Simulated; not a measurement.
Input and command of a calculation (plane waves; scalar-relativistic PAW potentials unless the input names others):

```yaml
crystal:
  lattice:
    - [7.1220137504, 0.0, 0.0]
    - [0.0, 7.1220137504, 0.0]
    - [0.0, 0.0, 7.1220137504]
  atoms:
    - { symbol: Rb, position: [0.2500204651, 0.2500204651, 0.2500204651] }
    - { symbol: Rb, position: [0.2499795349, 0.7499795349, 0.7500204651] }
    - { symbol: Rb, position: [0.7500204651, 0.2499795349, 0.7499795349] }
    - { symbol: Rb, position: [0.7499795349, 0.7500204651, 0.2499795349] }
    - { symbol: Au, position: [0.7500900893, 0.7500900893, 0.7500900893] }
    - { symbol: Au, position: [0.7499099107, 0.2499099107, 0.2500900893] }
    - { symbol: Au, position: [0.2500900893, 0.7499099107, 0.2499099107] }
    - { symbol: Au, position: [0.2499099107, 0.2500900893, 0.7499099107] }
basis:
  ecutwfc: 420
kpoints:
  mp_grid: { grid: [4, 4, 4] }
hamiltonian:
  xc: lda+u
scf:
  occupations: { method: gaussian, width: 0.02 }
  max_iter: 75
output:
  forces: true
  eigenvalues: true
  stress: true
relax:
  adjacent_minimum: "off"
  f_tol: 0.01
  max_steps: 80
  cell: { stress_tol: 0.05 }
```

```bash
dft run input.yaml --threads 1 --pin off --max-ram 2560MiB --backend cpu --events-out ev --progress --plain --runs-dir out
```

Q: What is wrong with this input?

A: The program refuses it, because of an unknown functional (hamiltonian.xc: "pbe" → "lda+u"). With the sound run's settings it is accepted.

Abridged log:
```
Error: YAML parse error: error: line 20 column 7: hamiltonian.xc: unknown variant `lda+u`, expected one of `lda`, `lda-pw`, `pw92`, `pbe`, `pbesol`, `rpbe`, `revpbe`, `blyp`, `pbe0`, `revpbe0`, `b3lyp`, `b3lyp5`, `hse06`, `wpbeh`, `hiss`, `lc_wpbe`, `cam_b3lyp`, `hf`, `r2scan`, `r2scanh`, `r2scan0`, `r2scan50`
  --> <input>:20:7
   |
18 |   mp_grid: { grid: [4, 4, 4] }
19 | hamiltonian:
20 |   xc: lda+u
   |       ^ hamiltonian.xc: unknown variant `lda+u`, expected one of `lda`, `lda-pw`, `pw92`, `pbe`, `pbesol`, `rpbe`, `revpbe`, `blyp`, `pbe0`, `revpbe0`, `b3lyp`, `b3lyp5`, `hse06`, `wpbeh`, `hiss`, `lc_wpbe`, `cam_b3lyp`, `hf`, `r2scan`, `r2scanh`, `r2scan0`, `r2scan50`
21 | scf:
22 |   occupations: { method: gaussian, width: 0.02 }
   |
```